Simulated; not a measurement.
Level of theory: DFT PBE, scalar-relativistic, plane waves, PAW, and for the lanthanide a 4f-in-core norm-conserving potential. All cells share a 690 eV cutoff and Γ-centred k meshes spaced at most about 0.3 Å⁻¹ (about 0.25 or finer for metals, 2π included). No spin polarisation.

Formation energies are uncorrected and refer to the elements' standard structures at the same level (Cl₂ as a molecule).

All energies are static (0 K, no zero-point motion). Only the structures computed here compete, so a lower one can exist. Weakly bound directions are ill-defined at this level, which has no dispersion term. These runs have no spin–orbit coupling, which can matter for Sb. An odd number of valence electrons (the lanthanide is held trivalent, its 4f shell in the core) allows no gap without spin; another valence of the lanthanide, a larger cell or a magnetic state could open one.

A search for TmSb2Cl2 gave 5 distinct relaxed structures. Coordination counts Cl atoms around Sb and Tm (those within 1.25 times the shortest such distance or 1.15 times the sum of covalent radii, 1.27 where that leaves under three; the shortest distance is added where it exceeds 1.18 times the sum of covalent radii). Cells relaxed within their symmetry can be saddle points.

Problem. What is the best candidate for TmSb2Cl2?

Solution. The one with space group P-3m1 (No. 164), reached from: DyAl2Si2 type (P-3m1). It has a = 3.910 Å, c = 12.894 Å, 34.1 Å³/atom, no gap on the mesh. Around Tm lie 6 Cl at 2.72 Å; around Sb lie 3 Sb at 2.83 Å; Cl has 3 Tm at 2.72 Å. Its energy over the elements is −1.06 eV/atom. A negative formation energy is needed for stability but isn't enough: competing phases decide. An observed structure of this formula, if there is one, may be missing.

```
Tm Sb Cl
1.0
     3.91016    0.00000    0.00000
    -1.95508    3.38630    0.00000
     0.00000    0.00000   12.89351
Tm Sb Cl
1 2 2
Direct
  0.00000 0.00000 0.00000
  0.33333 0.66667 0.56649
  0.66667 0.33333 0.43350
  0.33333 0.66667 0.11756
  0.66667 0.33333 0.88245
```

Problem. How much higher is the P-3m1 structure with 36.2 Å³/atom and coordination Tm 6 from 3.8 Å, Sb 1 (reached from: Ba2SrN2 type (P-3m1))?

Solution. 0.62 eV/atom. It has no gap on its mesh.

Problem. How much higher is the P4/mmm structure with 28.7 Å³/atom and coordination Tm 8 from 3.8 Å, Sb 4 from 2.9 Å (reached from: CeMg2Si2 type (P4/mmm))?

Solution. 1.19 eV/atom. It has no gap on its mesh.

Some candidate types were left out of the draw beforehand, so a known form may be missing.

The lanthanide is trivalent by construction, without f bands, f moments or other valences. The reference runs of the other elements, and any phases without the lanthanide, used 420 eV, which shifts energies against them by under 10 meV/atom. The lanthanide's reference is the lowest of its hcp, dhcp and fcc cells.
